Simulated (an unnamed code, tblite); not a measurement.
## A script for HgI$_{2}$ (GFN2-xTB)

These are simulated results from tblite 0.8.0, not measurements. The cell was built from a prototype and was relaxed with r2SCAN+rVV10 in plane waves (unnamed code). Not every such cell is a known phase. All runs are without spin polarisation.

Space group P6_3/mmc (No. 194), hexagonal; conventional cell a = 4.156 Å, c = 14.397 Å, 35.89 Å³ an atom. Hg has 6 I at 3.06 Å; I has 3 Hg at 3.06 Å.

tblite solves periodic systems at the zone centre alone, so the script builds a cluster of 3×3×1 conventional cells (54 atoms), which folds in a coarse mesh of k points.

run.py reads:

```python
import json
from ase import Atoms
from ase.build import make_supercell
from ase.units import Bohr, GPa, Hartree
from tblite.interface import Calculator

atoms = Atoms(['Hg', 'Hg', 'I', 'I', 'I', 'I'],
              cell=[[4.1558682, 0.0, 0.0], [-2.0779341, 3.59908743, 0.0], [0.0, 0.0, 14.39654807]],
              scaled_positions=[[0.333333333, 0.666666667, 0.25], [0.666666667, 0.333333333, 0.75], [0.666666667, 0.333333333, 0.382461286], [0.666666667, 0.333333333, 0.117538714], [0.333333333, 0.666666667, 0.882461286], [0.333333333, 0.666666667, 0.617538714]],
              pbc=True)
cluster = make_supercell(atoms, [[3, 0, 0], [0, 3, 0], [0, 0, 1]])
calc = Calculator('GFN2-xTB', cluster.numbers, cluster.positions / Bohr, lattice=cluster.cell[:] / Bohr, periodic=cluster.pbc)
calc.set('temperature', 0.02 / Hartree)
calc.set('max-iter', 150)
res = calc.singlepoint()
levels = res.get('orbital-energies') * Hartree
nv = round(res.get('orbital-occupations').sum() / 2)
cells = len(cluster) // len(atoms)
out = {'energy_per_cell': res.get('energy') * Hartree / cells, 'homo': levels[nv - 1], 'lumo': levels[nv],
       'stress': (-res.get('virial') * Hartree / cluster.get_volume() / GPa).tolist(), 'charges': res.get('charges')[:len(atoms)].tolist(), 'electrons': 2 * nv / cells}
json.dump(out, open('results.json', 'w'))
for key, value in out.items():
    print(key, value)
```

Command: `python run.py`.

The log:

```
------------------------------------------------------------
  cycle        total energy    energy error   density error
------------------------------------------------------------
      1     -151.0349276626  -1.5116600E+02   4.6172838E-01
      2     -153.3787516096  -2.3438239E+00   4.2654895E-01
      3     -153.4633404424  -8.4588833E-02   3.2710331E-01
      4     -153.4848188057  -2.1478363E-02   5.9540086E-02
      5     -153.4897648354  -4.9460297E-03   1.5537274E-02
      6     -153.4904633964  -6.9856102E-04   5.5118099E-03
      7     -153.4904757872  -1.2390844E-05   2.0387514E-03
      8     -153.4904686396   7.1476389E-06   5.8347140E-04
      9     -153.4904845056  -1.5866035E-05   1.2615873E-04
     10     -153.4904846202  -1.1460270E-07   6.6487799E-05
     11     -153.4904846273  -7.0614021E-09   1.7941952E-05
------------------------------------------------------------

energy_per_cell -464.07653647339936
homo -10.04030511366062
lumo -7.975361478946722
stress [[4.284526778243507, -0.00033677423960786846, 2.1665512693878724e-06], [-0.00033677423960769954, 4.284137966334256, -1.2508589621730022e-06], [2.1665512693653756e-06, -1.2508589621494797e-06, 2.6401618431698735]]
charges [0.2166691929306085, 0.2166691929306075, -0.10833635113566364, -0.10833700178226605, -0.10833700178093708, -0.10833635113719868]
electrons 32.0
```

The cycle table is in hartree for the whole cluster, and the lines after it are in eV (the energy for one cell). The printed stress is in GPa and positive in compression, and the pressure is its mean diagonal.

GFN2-xTB gives a gap of 2.06 eV. On the same cell, plane-wave PBE (unnamed code, 12×12×2 k points and the special points) gives a gap of 0.46 eV and r2SCAN a gap of 0.69 eV; on shared hosts these took about 28 and 66 core-seconds on the 6-atom cell. Spin-orbit coupling, left out in all these runs, can cut or reorder the gap by tenths of an eV, up to about 1 eV with Pb or Bi. xTB was fitted to molecules, so gaps, charges and pressures of solids can be far off, and the gap also depends on the size of the cluster.

The same script was run on cells scaled at fixed shape and fractional coordinates:

```json
{"volume (Å³/atom)": "31.58", "energy (meV/atom)": "155.7", "pressure (GPa, positive in compression)": "8.29", "gap (eV)": "2.24"}
{"volume (Å³/atom)": "33.74", "energy (meV/atom)": "62.8", "pressure (GPa, positive in compression)": "5.44", "gap (eV)": "2.17"}
{"volume (Å³/atom)": "35.89", "energy (meV/atom)": "0.0", "pressure (GPa, positive in compression)": "3.74", "gap (eV)": "2.06"}
{"volume (Å³/atom)": "38.04", "energy (meV/atom)": "-40.0", "pressure (GPa, positive in compression)": "2.25", "gap (eV)": "1.93"}
{"volume (Å³/atom)": "40.20", "energy (meV/atom)": "-62.3", "pressure (GPa, positive in compression)": "1.10", "gap (eV)": "1.75"}
```

The minimum lies beyond the largest of these volumes.

xTB was fitted mostly to molecules, and a small cluster samples few k points, so gaps, pressures and kinks along a curve can be far from a solid's.

Spin-orbit coupling is left out; in compounds of Pb, Bi, Tl or Hg it can lower a gap by up to about 1 eV, split its edges or invert the bands.
